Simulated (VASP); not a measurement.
## Cu: single point with PBE

The system is Cu.

```
Cu
1.0
     2.37981   -1.57287    0.00000
     2.37981    1.57287    0.00000
     0.00000    0.00000    6.41614
Cu
4
Direct
  0.85000 0.15000 0.11700
  0.65000 0.35000 0.61700
  0.15000 0.85000 0.88300
  0.35000 0.65000 0.38300
```

The cell was built by a generator and needn't be a form met in nature.

```
Program             : VASP 6.6.1
Task                : single point
Functional          : PBE
Potentials or basis : VASP PAW PBE potentials, release 64 (Cu)
Cutoff              : 520 eV
k mesh              : 6 × 6 × 4
Occupations         : gaussian, width 0.1 eV
Spin                : no spin polarisation
```

```
Pressure               : 49.0 GPa
Largest force          : 12.024 eV/Å
Band gap on the k mesh : none (metal or under the smearing width)
```

Forces in eV/Å, atoms in the order of the input:
```
Cu   0.000  7.125  9.685
Cu   0.000 -7.125  9.685
Cu   0.000 -7.125 -9.685
Cu   0.000  7.125 -9.685
```

Stress tensor (GPa, compression positive):
```
-19.33   0.00   0.00
  0.00  45.97   0.00
  0.00   0.00 120.43
```

Levels at points of the mesh, in eV from the Fermi level:
```csv
k point,band 18,band 19,band 20,band 21,band 22,band 23,band 24,band 25,band 26,band 27
"(0.00, 0.00, 0.00)",-2.04,-1.97,-1.74,-1.69,-1.16,-0.62,4.70,10.39,12.67,13.65
"(0.50, 0.00, 0.00)",-1.64,-1.59,-1.59,-0.94,-0.94,0.14,0.14,3.88,3.88,10.97
"(0.50, 0.50, 0.00)",-1.68,-1.32,-1.12,-0.67,1.06,2.90,3.04,3.24,4.12,6.62
"(0.00, 0.00, 0.50)",-1.74,-1.72,-1.72,-1.60,-1.60,0.71,0.71,13.30,13.30,14.17
"(0.50, 0.00, 0.50)",-1.88,-1.70,-1.70,-1.30,-1.30,-0.10,-0.10,6.11,6.11,7.99
"(0.50, 0.50, 0.50)",-1.86,-1.25,-1.25,0.43,0.43,1.40,1.40,6.64,6.64,7.45
```

Run time: 39 s on 1 thread of Intel(R) Xeon(R) Platinum 8259CL CPU @ 2.50GHz (Skylake/Cascade Lake) (shared host), peak memory 0.18 GiB.

Caveat: the k mesh is coarse (spacing up to 0.40 Å⁻¹), so the values aren't converged; the pressure on the cell as given is tens of GPa; forces of over 1 eV/Å show positions far from the minimum, so gaps and moduli don't describe the material at rest.
